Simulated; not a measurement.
# TaSe2 (fluorite type): the cost of one run

Program: an electronic-structure code. Level of theory: DFT PBE, scalar-relativistic. These are calculated values, not measurements.

1 further run of the same task is left out (it didn't finish).

### Step 1. The system as given

The structure is cubic, space group Fm-3m (No. 225). The conventional cell has a = 5.915 Å, b = 5.915 Å, c = 5.915 Å, α = 90.00°, β = 90.00°, γ = 90.00°. Ta (site symmetry m-3m) has 8 Se at 2.56 Å as nearest neighbours. Around Se (site symmetry -43m) lie 4 Ta at 2.56 Å.

Structure file:

```
Ta Se
1.0
     0.00000    2.95744    2.95744
     2.95744    0.00000    2.95744
     2.95744    2.95744    0.00000
Ta Se
1 2
Direct
  0.00000 0.00000 0.00000
  0.25000 0.25000 0.25000
  0.75000 0.75000 0.75000
```

Atoms are numbered in the order of the input: Ta1, Se2, Se3.

### Step 2. Relaxing the guess with PAW

input.yaml

```yaml
crystal:
  lattice:
    - [0.0, 2.95743654, 2.95743654]
    - [2.95743654, 0.0, 2.95743654]
    - [2.95743654, 2.95743654, 0.0]
  atoms:
    - { symbol: Ta, position: [0.0, 0.0, 0.0] }
    - { symbol: Se, position: [0.25, 0.25, 0.25] }
    - { symbol: Se, position: [0.75, 0.75, 0.75] }
kpoints:
  mp_grid: { grid: [12, 12, 12] }
scf:
  occupations: { method: fermi_dirac, width: 0.05 }
hamiltonian:
  xc: pbe
  pseudopotentials: { kind: paw }
output:
  forces: true
  stress: true
  write_density: true
  write_potential: true
  elf: true
  volumetric_format: npy
relax:
  f_tol: 0.005
  max_steps: 80
  cell: {}
```

The run is started by

```bash
dft run input.yaml --threads 1 --pin off --max-ram 3072MiB --backend cpu --events-out ev --progress --plain --runs-dir out
```

**Question.** How long does this run take on 1 thread of Intel Xeon 6975P-C (Granite Rapids), shared host?

About 21 s.
